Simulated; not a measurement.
Relaxing palladium (omega (AlB2-type))

Computed with DFT, r2SCAN, plane waves (500 eV) with PAW, scalar-relativistic. The PAW files were generated under PBE, with cores re-solved for the functional.

k-point mesh 8×8×12, Fermi-Dirac smearing 0.1 eV, no spin polarisation. Cell and atoms relax.

Starting structure:

```yaml
crystal:
  lattice:
    - [4.3646624039, 0.0, 0.0]
    - [-2.182331202, 3.7799085207, 0.0]
    - [0.0, 0.0, 2.6755380536]
  atoms:
    - { symbol: Pd, position: [0.0, 0.0, 0.0] }
    - { symbol: Pd, position: [0.3333333333, 0.6666666667, 0.5] }
    - { symbol: Pd, position: [0.6666666667, 0.3333333333, 0.5] }
hamiltonian:
  xc: r2scan
  pseudopotentials:
    kind: paw
    paw:
      Pd: "pseudopotentials/Pd.paw"
basis:
  ecutwfc: 500
  fft_grid_basis: typed
kpoints:
  mp_grid: { grid: [8, 8, 12], shift: [0, 0, 0] }
magnetization:
  spin_polarized: false
scf:
  occupations: { method: fermi_dirac, width: 0.1 }
relax:
  max_steps: 60
  f_tol: 0.01
  cell: {}
```

Task: The pressure at the start is 7.5 GPa. By how much does the volume change?

Result: From 14.71 to 15.28 Å³ per atom, 3.8 %. The final cell has a = 4.468 Å, c = 2.651 Å (c/a = 0.593).

Task: How much energy does the relaxation gain?

Result: 21.8 meV per atom.

Path of the relaxation (the plane waves are chosen anew near the end, which can shift the energy a little):

```json
{"step": "0", "E − E(final) (meV/atom)": "21.78", "V (Å³/atom)": "14.714", "P (GPa)": "7.54", "max force (eV/Å)": "0.000"}
{"step": "1", "E − E(final) (meV/atom)": "6.52", "V (Å³/atom)": "15.646", "P (GPa)": "-3.95", "max force (eV/Å)": "0.000"}
{"step": "2", "E − E(final) (meV/atom)": "1.41", "V (Å³/atom)": "15.335", "P (GPa)": "-0.71", "max force (eV/Å)": "0.000"}
{"step": "3", "E − E(final) (meV/atom)": "1.12", "V (Å³/atom)": "15.270", "P (GPa)": "0.02", "max force (eV/Å)": "0.000"}
{"step": "4", "E − E(final) (meV/atom)": "1.12", "V (Å³/atom)": "15.272", "P (GPa)": "0.00", "max force (eV/Å)": "0.000"}
{"step": "5", "E − E(final) (meV/atom)": "0.00", "V (Å³/atom)": "15.272", "P (GPa)": "0.04", "max force (eV/Å)": "0.000"}
{"step": "6", "E − E(final) (meV/atom)": "0.01", "V (Å³/atom)": "15.276", "P (GPa)": "0.00", "max force (eV/Å)": "0.000"}
{"step": "7", "E − E(final) (meV/atom)": "0.00", "V (Å³/atom)": "15.276", "P (GPa)": "0.00", "max force (eV/Å)": "0.000"}
```

Cost: the r2SCAN relaxation behind this (3 atoms in its input) took 1.9 min of wall time on one thread of Intel Xeon Platinum 8259CL (Skylake/Cascade Lake). Command: `dft run input.yaml --threads 1 --pin off --max-ram 3584MiB --backend cpu --events-out ev --progress --plain --runs-dir out`. The host was shared, and the program was a development build.
